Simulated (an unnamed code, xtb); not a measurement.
**Redistribution: C4H8 + C2H3F3O → C4H8O + C2H3F3**

Species: C4H8 `C=CCC`, singlet; C2H3F3O `OCC(F)(F)F`, singlet; C4H8O (3-buten-1-ol) `C=CCCO`, singlet; C2H3F3 (1,1,1-trifluoroethane) `CC(F)(F)F`, singlet. The partners trade H for OH; both sit on C, so the bond types are kept.

Shapes, held fixed at every level: PBE0-D4/def2-TZVP. Flexible molecules stand in one conformer, not always the lowest. Programs: unnamed code, xtb 6.7.1. Electronic energies: no zero-point or thermal term.

```csv
level,kind,ΔE (kJ/mol),less CCSD(T)/CBS estimate,core time (sum over the molecules)
GFN1-xTB,semi-empirical,-16.8,-1.6,–
HF/def2-TZVPP,Hartree–Fock,-7.2,+8.0,–
PBE-D4/def2-TZVPP,GGA,-14.2,+1.0,20 s
r2SCAN-D4/def2-TZVPP,meta-GGA,-15.0,+0.2,33 s
wB97M-V/def2-TZVPP,range-separated hybrid,-14.6,+0.6,80 s
wB97X-V/def2-TZVPP,range-separated hybrid,-14.0,+1.2,55 s
MP2/def2-TZVPP,perturbation theory,-15.5,-0.3,–
CCSD(T)/def2-TZVPP,coupled cluster or CI,-14.3,+0.9,21 min
CCSD(T)/CBS estimate,coupled cluster or CI,-15.2,0.0,24 min
```

The highest level, CCSD(T)/CBS estimate, gives ΔE = -15.2 kJ/mol; the levels span -16.8 to -7.2. The column of differences is taken from that level and isn't an error. No measured value is set beside it here. The CBS estimate extrapolates MP2 from def2-TZVPP and def2-QZVPP and adds CCSD(T) − MP2 in the triple-zeta set, cores frozen. Core time is wall time times threads, on shared x86 and Arm servers, and rough.

41 of the runs behind this took 1 to 4 threads of various AMD EPYC, Arm Neoverse and Intel Xeon processors (where recorded). Some hosts were shared with other jobs. The unnamed code was a development build.
